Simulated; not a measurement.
Level of theory: DFT PBE, scalar-relativistic, plane waves, PAW. Each cell gets a short relaxation within its symmetry: 420 eV, a coarse mesh through Γ, smearing of 0.15 eV, at most 16 steps to 0.08 eV/Å and 0.8 GPa. No spin polarisation. Energies are free energies per atom, good to about 0.1 eV/atom between metallic cells, end volumes are rough, and groups of ends are read at 0.1 Å.

Two unrelaxed guesses for GaSn₃Te₃N:

A.

```xyz
8
Lattice="3.7967 0.0000 0.0000 0.0000 3.7967 0.0000 0.0000 0.0000 12.1727" Properties=species:S:1:pos:R:3 pbc="T T T"
Ga    1.8983    1.8983    0.0000
Sn    0.0000    0.0000    3.3001
Sn    1.8983    1.8983    6.0864
Sn    0.0000    0.0000    8.8726
Te    1.8983    1.8983    3.2644
Te    0.0000    0.0000    6.0864
Te    1.8983    1.8983    8.9083
N     0.0000    0.0000    0.0000
```

B.

```xyz
8
Lattice="4.1270 0.0000 0.0000 0.0000 4.1270 0.0000 0.0000 0.0000 11.8750" Properties=species:S:1:pos:R:3 pbc="T T T"
Ga    2.0635    2.0635    5.9375
Sn    0.0000    0.0000    8.9061
Sn    2.0635    2.0635    0.0000
Sn    0.0000    0.0000    2.9689
Te    2.0635    2.0635    8.9588
Te    0.0000    0.0000    0.0000
Te    2.0635    2.0635    2.9163
N     0.0000    0.0000    5.9375
```

Problem. Compare their energies before and after the relaxation.

Solution. As given, B is lower by 0.60 eV/atom. Relaxed, both fall into the same structure. A goes from P4/mmm at 21.9 Å³/atom to P4/mmm at 29.2 Å³/atom and gains 1.07 eV/atom. B goes from P4/mmm at 25.3 Å³/atom to P4/mmm at 29.2 Å³/atom and gains 0.47 eV/atom. The closest pair in A goes from Ga–N and Sn–Te at 2.68 Å to Sn–N at 2.08 Å. The closest pair in B goes from Sn–Te at 2.92 Å to Sn–N at 2.09 Å. At the end, in A: Ga is surrounded by 4 N at 2.98 Å and 2 Te at 3.04 Å; around Sn on a site of symmetry 4mm lie 1 N at 2.08 Å and 4 Te at 3.13 Å; around Te on a site of symmetry 4mm lie 1 Ga at 3.04 Å, 4 Sn at 3.13 Å and 1 Sn at 3.53 Å; around N lie 2 Sn at 2.08 Å and 4 Ga at 2.98 Å; 2 more sites not described. The lowest end among all the guesses of this search lies 0.16 eV/atom under the better of the two.

These runs have no spin–orbit coupling, which can matter for Te.

Time and hardware: of two of the runs behind this (PBE cell relaxation; inputs of 8 atoms), the shorter took 39 s of wall time and the longer 45 s, on one thread of Intel Xeon Platinum 8175M (Skylake/Cascade Lake). Launch command: `dft run input.yaml --threads 1 --pin off --max-ram 2560MiB --backend cpu --events-out ev --progress --plain --runs-dir out`. The hosts were shared, so the times are rough. The program was a development build.
